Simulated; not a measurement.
**Two states of CrN**

```
Cr N
1.0
     4.18026    2.09013    2.09013
     2.09013    4.18026    2.09013
     2.09013    2.09013    4.18026
Cr N
2 2
Direct
  0.00000 0.00000 0.00000
  0.50000 0.50000 0.50000
  0.25000 0.25000 0.25000
  0.75000 0.75000 0.75000
```

Level: PBE; 420 eV; 7×7×7 Γ-centred mesh; fermi-dirac occupations (width 0.0461 eV); the program, fixed geometry.

State A: Cr1 up, Cr2 up (collinear spin). State B: Cr1 up, Cr2 down (collinear spin).

Question: Compare the two self-consistent states.

Answer: State B is lower by 91.4 meV an atom at zero smearing; in free energy at this smearing B lies -87.2 meV an atom from A.

| state | free energy (meV/atom) | largest moment in a small sphere (μB) | net moment (μB/cell) | gap on mesh (eV) | pressure (GPa) | largest force (eV/Å) |
| --- | --- | --- | --- | --- | --- | --- |
| A | 87.2 | 2.21 | 5.12 | metal | -4.9 | 0.00 |
| B | 0.0 | 2.22 | 0.00 | metal | -5.5 | 0.00 |

Origin: a known structure type with other elements, at an estimated volume, so it need not be a known compound. Caveats: semilocal functionals often miss the gap of such magnets; the k mesh is coarse if the cell is a metal.

Time and hardware: of two timed runs behind this (inputs of 4 atoms), the shorter took 23 s of wall time and the longer 24 s, on one thread (processor not recorded). The program was a development build.
